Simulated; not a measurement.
Method: DFT PBE, scalar-relativistic, plane waves, PAW. Settings: cutoff 420 eV, Γ-centred meshes spaced at most about 0.3 Å⁻¹, and about 0.25 Å⁻¹ or finer for metals (2π included), Gaussian smearing. No spin polarisation.

All energies are static (0 K, no zero-point motion).

Problem. Order these relaxed structures of Zr₂OF₂ by energy, lowest first, with the energy over the lowest of them.
1.

Space group P4/mbm (No. 127). a = 6.053 Å, b = 6.053 Å, c = 4.231 Å, α = 90.00°, β = 90.00°, γ = 90.00°
```json
{"atom": "Zr", "site": "4g", "symmetry": "m.2m", "x": "0.6843", "y": "0.1843", "z": "0.0000"}
{"atom": "O", "site": "2a", "symmetry": "4/m..", "x": "0.0000", "y": "0.0000", "z": "0.0000"}
{"atom": "F", "site": "4h", "symmetry": "m.2m", "x": "0.3141", "y": "0.8141", "z": "0.5000"}
```

2.

Space group Pm (No. 6). a = 3.951 Å, b = 3.328 Å, c = 5.592 Å, α = 90.00°, β = 102.07°, γ = 90.00°
```
atom  site  symmetry       x       y       z
  Zr    1a         m  0.7866  0.0000  0.1763
  Zr    1b         m  0.1064  0.5000  0.8012
   O    1a         m  0.2578  0.0000  0.0483
   F    1a         m  0.1705  0.0000  0.5445
   F    1b         m  0.6861  0.5000  0.4387
```

3.

Space group P3m1 (No. 156). a = 3.475 Å, b = 3.475 Å, c = 7.576 Å, α = 90.00°, β = 90.00°, γ = 120.00°
```csv
atom,site,symmetry,x,y,z
Zr,1a,3m.,0.0000,0.0000,0.1750
Zr,1b,3m.,0.3333,0.6667,0.5073
O,1b,3m.,0.3333,0.6667,0.2292
F,1c,3m.,0.6667,0.3333,0.0182
F,1a,3m.,0.0000,0.0000,0.6802
```

Solution. 3 (0 meV/atom), 2 (18 meV/atom), 1 (69 meV/atom). Counting F or O atoms around Zr (for each partner element, those within 1.25 times its shortest distance or 1.15 times the sum of covalent radii, where it is the nearest in units of that sum or under 1.3; a plus sign parts groups by distance over the sum of covalent radii; a slash parts the counts of unlike sites): cell 3 has Zr 1+3/3+3; cell 2 has Zr 5; cell 1 has Zr 4. All come from invented guesses.

The k mesh leaves some 4 meV/atom of noise in the energy of each metallic cell. Weakly bound directions are ill-defined at this level, which has no dispersion term (P3m1), and this can change margins and order among such cells. Cells relaxed within their symmetry can be saddle points. Some candidate types were left out of the draw beforehand, so a known form may be missing.
